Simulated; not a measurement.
# Formation energy of CaCu5-type ThIr5

Method: PBE, scalar-relativistic; no spin polarisation; PAW, 420 eV, 6×6×8 k-mesh, Gaussian smearing of 0.05 eV; PAW files: the program's generated set soft_2.

The start was a prototype's sites filled with these elements; the Crystallography Open Database holds the compound in this structure.

The structure is hexagonal, space group P6/mmm (No. 191). The conventional cell has a = 5.330 Å, b = 5.330 Å, c = 4.367 Å, α = 90.00°, β = 90.00°, γ = 120.00°. Around Th (site symmetry 6/mmm) lie 18 Ir at 3.08 to 3.45 Å. Ir (site symmetry -6m2) is surrounded by 6 Ir at 2.67 Å. Ir (site symmetry mmm) has 8 Ir at 2.66 to 2.67 Å as nearest neighbours. (Shells end 15 % past the nearest neighbour.)

The elements were computed in their standard states with the same datasets, cutoff and functional (metals past bismuth relaxed, though not below 94.5 % of their measured volumes, the rest of the way estimated from pressure and bulk modulus). Total energies depend on the potentials used, so only differences within one code and one set of settings carry meaning.

Energy of the relaxed cell (6 atoms, smearing extrapolated to zero): -72912.706 eV. Elements, in eV/atom: Th -13233.677, Ir -11935.311.

What is the formation energy?

[-72912.706 − (1 × -13233.677 + 5 × -11935.311)] / 6 = -0.41 eV/atom, or -40 kJ per mole of atoms.

The value is for 0 K, without zero-point energy. A negative value shows stability against the elements alone, not against other compounds or structures.

The calculation's cell holds 97 valence electrons, an odd number. Without magnetic order each band takes two, so one stays part-filled and the crystal must be a metal. (Only strong correlation, outside this picture, could make a Mott insulator of it.)

For elements this heavy, spin–orbit coupling would shift levels and gaps; it isn't included here.

Wall times with 6 atoms in the input, where recorded: PBE fixed-volume relaxation (7 runs), 15 to 18 s each; PBE single point, 39 s. They ran on 4 threads of AMD EPYC 7R43 (Zen 3). Launch command: `dft run input.yaml --threads 4 --pin off --max-ram 8192MiB --backend cpu --events-out ev --progress --plain --runs-dir out`. This isn't a like-for-like benchmark. The hosts were shared, and the program was a development build.
